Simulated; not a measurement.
**CuCl: from a first guess to the relaxed wurtzite type**

First guess:

```xyz
4
Lattice="3.6785 0.0000 0.0000 -1.8392 3.1856 0.0000 0.0000 0.0000 5.9959" Properties=species:S:1:pos:R:3 pbc="T T T"
Cu    0.0000    2.1238    0.0000
Cu    1.8392    1.0619    2.9979
Cl    0.0000    2.1238    2.2545
Cl    1.8392    1.0619    5.2524
```

Method: DFT, PBE, PAW with the program's default frozen-core files, scalar-relativistic.

Cell and atoms relax within the symmetry of the start on a 13×13×7 k mesh with 0.03 eV Fermi–Dirac smearing.

The start is built from a prototype, known or not as a phase of this compound; the cutoff is 420 eV.

Task: What is the pressure of the first guess?

Result: 8.64 GPa.

Task: What does it relax to?

Result: a = 3.822 Å, b = 3.822 Å, c = 6.316 Å, α = 90.00°, β = 90.00°, γ = 120.00° (conventional cell), 19.97 Å³ per atom:
Space group P6_3mc (No. 186). a = 3.822 Å, b = 3.822 Å, c = 6.316 Å, α = 90.00°, β = 90.00°, γ = 120.00°
```
atom  site  symmetry       x       y       z
  Cu    2b       3m.  0.3333  0.6667  0.0031
  Cl    2b       3m.  0.3333  0.6667  0.3729
```

Task: How much energy does the relaxation release?

Result: 57 meV/atom.

Timing: the run behind this (4 atoms in its input) took 1.8 min of wall time on one thread (processor not recorded). The program was a development build.
